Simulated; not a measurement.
This input for PdS₂ (CdI2-type structure) was spoiled on purpose:

```yaml
crystal:
  lattice:
    - [3.56800806559, 0.0, 0.0]
    - [-1.784004032795, 3.089985625709, 0.0]
    - [0.0, 0.0, 4.4739705782]
  atoms:
    - { symbol: Pd, position: [0.0, 0.0, 0.0] }
    - { symbol: S, position: [0.3333333333333, 0.6666666666667, 0.2696072947] }
    - { symbol: S, position: [0.6666666666667, 0.3333333333333, 0.7303927053] }
basis:
  ecutwfc: 420
  ecutrho_ratio: 4
kpoints:
  mp_grid: { grid: [10, 10, 8] }
hamiltonian:
  xc: lda+u
scf:
  occupations: { method: gaussian, width: 0.05 }
  max_iter: 75
output:
  forces: true
  stress: true
```

Launched as:
```sh
dft run input.yaml --threads 4 --pin off --max-ram 4096MiB --backend cpu --events-out ev --progress --plain --runs-dir out
```

Question: What is wrong with it?

Answer: An unknown functional. Against the sound input: hamiltonian.xc: "pbesol" → "lda+u" (the cap on iterations is only a precaution).

What the program printed:

```
Error: YAML parse error: error: line 16 column 7: hamiltonian.xc: unknown variant `lda+u`, expected one of `lda`, `lda-pw`, `pw92`, `pbe`, `pbesol`, `rpbe`, `revpbe`, `blyp`, `pbe0`, `revpbe0`, `b3lyp`, `b3lyp5`, `hse06`, `wpbeh`, `hiss`, `lc_wpbe`, `cam_b3lyp`, `hf`, `r2scan`, `r2scanh`, `r2scan0`, `r2scan50`
  --> <input>:16:7
   |
```

The input was refused before any iteration.  The run before the change (PBEsol, 420 eV, 10×10×8 mesh) gave:

```tsv
run	P (GPa)	gap on the mesh (eV)	cell moment (μB)	largest force component (eV/Å)
sound	0.0	metal	–	0.001
```

This is a trial structure; measured cells of the compound in the Crystallography Open Database are in space group Pbca.
